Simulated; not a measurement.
A plane-wave DFT run (scalar-relativistic PAW potentials unless the input names others): input and command.

```yaml
crystal:
  lattice:
    - [5.667507905, 0.0, 0.0]
    - [-2.8337539525, 4.9082058219, 0.0]
    - [0.0, 0.0, 2.9718602484]
  atoms:
    - { symbol: Sr, position: [0.3333333333, 0.6666666667, 0.5] }
    - { symbol: Sr, position: [0.6666666667, 0.3333333333, 0.5] }
    - { symbol: W, position: [0.0, 0.0, 0.0] }
basis:
  ecutwfc: 420
kpoints:
  mp_grid: { grid: [12, 12, 16], shift: [0.5, 0.5, 0.5] }
hamiltonian:
  xc: pbe
scf:
  occupations: { method: gaussian, width: 0.1 }
output:
  forces: true
  eigenvalues: true
  stress: true
```

```bash
dft run input.yaml --threads 1 --pin off --max-ram 2560MiB --backend cpu --events-out ev --progress --plain --runs-dir out
```

Abridged log:
```
Warning: crystal.symmetry: narrowed to the stabiliser of the k-point mesh — unitary ops 24 → 8; excluded 16 operations that carry a point of the 12×12×16 mesh (shift [0.5, 0.5, 0.5]) off the mesh (the run samples exactly the mesh kpoints.mp_grid names, as under crystal.symmetry.detect: false, and its converged state has the mesh's symmetry, not the crystal's; ε∞, the Born charges and the force constants of a linear response (`dielectric:` by the response, `phonons.method: dfpt`) are averaged over those of the crystal's operations that the state keeps within a tolerance, where `mesh_tensors`, ` ...
Basis set: ecut = 420 eV, 1605 PW (Γ), exchange–correlation on 80×80×40 points (8 copies of the dense FFT grid, shifted against one another)
Bands: 21, of which v1, the nominal top of the filled ones, is band 17 counted from 1 (16 counted from 0)
Symmetry: 8 space group operations
k-points: 336 of 2304
SCF iter   1: F=—  HF=-17469.352703 eV  |F-HF|=—  |Δ(HF+E_count)|=         —  Δρ=8.31e-3  dr2=2.07e-1  ethr=1.77e-3  ⟨swp⟩=7.4  Hψ=44150  notcnv=0
SCF iter   2: F=—  HF=-17469.328315 eV  |F-HF|=—  |Δ(HF+E_count)|=   2.44e-2  Δρ=4.48e-3  dr2=2.19e-2  ethr=6.08e-4  ⟨swp⟩=1.1  Hψ=9777  notcnv=0
SCF iter   3: F=—  HF=-17469.323748 eV  |F-HF|=—  |Δ(HF+E_count)|=   4.57e-3  Δρ=2.22e-3  dr2=5.13e-3  ethr=6.45e-5  ⟨swp⟩=1.1  Hψ=7114  notcnv=0
SCF iter   4: F=—  HF=-17469.322493 eV  |F-HF|=—  |Δ(HF+E_count)|=   1.26e-3  Δρ=5.47e-4  dr2=3.16e-4  ethr=1.51e-5  ⟨swp⟩=2.0  Hψ=8538  notcnv=0
SCF iter   5: F=—  HF=-17469.322441 eV  |F-HF|=—  |Δ(HF+E_count)|=   5.16e-5  Δρ=9.30e-5  dr2=1.22e-5  ethr=9.31e-7  ⟨swp⟩=2.0  Hψ=8692  notcnv=0
SCF iter   6: F=—  HF=-17469.322358 eV  |F-HF|=—  |Δ(HF+E_count)|=   8.28e-5  Δρ=2.63e-5  dr2=1.09e-6  ethr=3.59e-8  ⟨swp⟩=2.0  Hψ=10322  notcnv=0
SCF iter   7: F=-17469.322358 eV  HF=-17469.322358 eV  |F-HF|=4.65e-8  |Δ(HF+E_count)|=   2.82e-8  Δρ=5.42e-6  dr2=5.58e-8  ethr=2.94e-10  ⟨swp⟩=7.3  Hψ=37422  notcnv=0
SCF 1 converged in 7 iterations: F = -17469.322358 eV  dr2 = 5.58e-8
SCF converged after 7 iterations
Free energy (F): -17469.322358 eV
Harris-Foulkes:  -17469.322358 eV  (|F-HF|=4.65e-8)
Internal energy: -17469.301700 eV  (E = F + TS)
E sigma→0 (E₀):  -17469.312029 eV
Entropy (-TS):   -0.020659 eV (-6.886 meV/atom)
Fermi energy:    11.150224 eV
--- Forces (eV/Å), atoms counted from 1 ---
  atom   1  Sr     0.00023402    -0.00013511     0.00000000
  atom   2  Sr    -0.00023402     0.00013511     0.00000000
  atom   3  W      0.00000000     0.00000000     0.00000000
--- Stress (GPa, compression-positive) ---
        0.020047       0.004203       0.000000
        0.004203       0.024901       0.000000
        0.000000       0.000000      -0.181984
  P = ⅓ Tr σ = -0.0457 GPa (-0.457 kbar)
```

Apart from outputs, empty bands and the relaxation, which only the reference makes, the input differs from a reference run on usual settings in kpoints.mp_grid.shift: not typed → [0.5, 0.5, 0.5]. The reference, at the same geometry, ended its own course with pressure 0.00 GPa, largest force 0.000 eV/Å, no gap on the mesh. This run converged in 7 SCF iterations with an energy at zero smearing 0.25 meV/atom below the reference's, pressure -0.05 GPa, largest force 0.000 eV/Å, no gap on the mesh.

Time: 23 s on 1 thread of Arm Neoverse V2, with other jobs on the host, peak memory 0.66 GiB.